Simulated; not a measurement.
# Zn₂As: competing structures

These are results of DFT PBE, scalar-relativistic, plane waves, PAW, not measurements. Settings: cutoff 420 eV, Γ-centred meshes spaced at most about 0.3 Å⁻¹, and about 0.25 Å⁻¹ or finer for metals (2π included), Gaussian smearing. No spin polarisation.

Formation energies are uncorrected and refer to the elements' standard structures at the same level.

All energies are static (0 K, no zero-point motion). Only the structures computed here compete, so a lower one can exist. In P6/mmm an odd number of electrons in the primitive cell allows no gap without spin; a larger cell or a magnetic state could open one. The reference form of As is held partly by dispersion forces, which this level lacks.

Invented guesses were relaxed alike, and ends that match in structure were merged. ΔE counts from the first row. Coordination counts As atoms around Zn (those within 1.25 times the shortest such distance or 1.15 times the sum of covalent radii; the shortest distance is added where it is long for a bond; a slash parts the counts of unlike sites). The ends were matched against large subsets of the Crystallography Open Database and the Materials Project, so a missing match doesn't prove that a structure is unreported.

| # | reached from | type and space group | atoms | Å³/atom | coordination | ΔE (meV/atom) | gap on mesh (eV) | in databases |
| --- | --- | --- | --- | --- | --- | --- | --- | --- |
| 1 | 2H molybdenite type (P6_3/mmc) | P6_3/mmc (No. 194) | 6 | 19.6 | Zn 4 | 0 | 0.00 | no match |
| 2 | Cu2Sb type (P4/nmm) | Cu2Sb, P4/nmm (No. 129) | 6 | 18.2 | Zn 4/5 | 63 | 0.00 | no match |
| 3 | ThCu2 type (P6/mmm) | P6/mmm (No. 191) | 3 | 17.8 | Zn 6 from 3.0 Å | 224 | 0.00 | no match |
| 4 | random cell | cuprite, Pn-3m (No. 224) | 6 | 28.5 | Zn 2 | 235 | 0.00 | no match |

The lowest: Space group P6_3/mmc (No. 194), hexagonal, a = 4.067 Å, c = 8.199 Å. Around Zn lie 4 Zn at 2.64–2.76 Å and 4 As at 2.69–2.78 Å; As has 8 Zn at 2.69–2.78 Å. Its energy over the elements is +0.03 eV/atom. The formation energy is too near zero to say whether this cell lies below the elements. An observed structure of this formula, if there is one, may be missing.

```xyz
6
Lattice="4.0669 0.0000 0.0000 -2.0334 3.5220 0.0000 0.0000 0.0000 8.1989" Properties=species:S:1:pos:R:3 pbc="T T T"
Zn    0.0000    2.3480    4.8268
Zn    2.0334    1.1740    0.7274
Zn    0.0000    2.3480    7.4715
Zn    2.0334    1.1740    3.3721
As    0.0000    2.3480    2.0497
As    2.0334    1.1740    6.1491
```

The second: Space group P4/nmm (No. 129), tetragonal, a = 4.044 Å, c = 6.685 Å. Around Zn on a site of symmetry -4m2 lie 4 As at 2.69 Å and 8 Zn at 2.86–3.02 Å; Zn on a site of symmetry 4mm is surrounded by 1 As at 2.68 Å, 4 As at 2.90 Å and 4 Zn at 3.02 Å; around As lie 5 Zn at 2.68–2.69 Å and 4 Zn at 2.90 Å. Counting As atoms around Zn, the first has Zn 4 and the second has Zn 4/5. Cells relaxed within their symmetry can be saddle points.

Space group P4/nmm:1 (No. 129). a = 4.044 Å, b = 4.044 Å, c = 6.685 Å, α = 90.00°, β = 90.00°, γ = 90.00°
```json
{"atom": "Zn", "site": "2a", "symmetry": "-4m2", "x": "0.0000", "y": "0.0000", "z": "0.0000"}
{"atom": "Zn", "site": "2c", "symmetry": "4mm", "x": "0.0000", "y": "0.5000", "z": "0.3347"}
{"atom": "As", "site": "2c", "symmetry": "4mm", "x": "0.0000", "y": "0.5000", "z": "0.7351"}
```

Some structure types and database cells were kept out of the candidates from the start, so a known form may be missing.
